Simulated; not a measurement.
The calculation used DFT PBE, scalar-relativistic, plane waves, PAW. All cells share a 420 eV cutoff and Γ-centred k meshes spaced at most about 0.3 Å⁻¹ (about 0.25 or finer for metals, 2π included). No spin polarisation.

All energies are static (0 K, no zero-point motion).

Two forms of Cu3O2 were relaxed alike.

A. Space group P-3m1 (No. 164), trigonal, a = 2.899 Å, c = 7.080 Å. Cu on a site of symmetry -3m has 6 O at 2.08 Å; around Cu on a site of symmetry 3m lie 3 O at 2.15 Å; around O lie 6 Cu at 2.08–2.15 Å.

B. Space group R-3m (No. 166), trigonal, a = 5.926 Å, c = 6.587 Å. Around Cu lie 2 O at 1.82 Å; O has 3 Cu at 1.82 Å.

Question: Which is lower in energy, and by how much?

Answer: B is lower, by 165 meV/atom. A has space group P-3m1 (No. 164), 10.3 Å³/atom and no gap on its mesh; B has space group R-3m (No. 166), 13.4 Å³/atom and no gap. Counting O atoms around Cu (those within 1.25 times the shortest such distance or 1.15 times the sum of covalent radii; a slash parts the counts of unlike sites), A has Cu 3/6 and B has Cu 2. The lower one is the more open, so pressure narrows the difference. Both come from invented guesses.

In P-3m1, R-3m an odd number of electrons in the primitive cell allows no gap without spin; a larger cell or a magnetic state could open one. A magnetic state wasn't ruled out in cells without spin, among them P-3m1, R-3m. No Hubbard U is applied to the 3d shell of Cu. Cells relaxed within their symmetry can be saddle points.
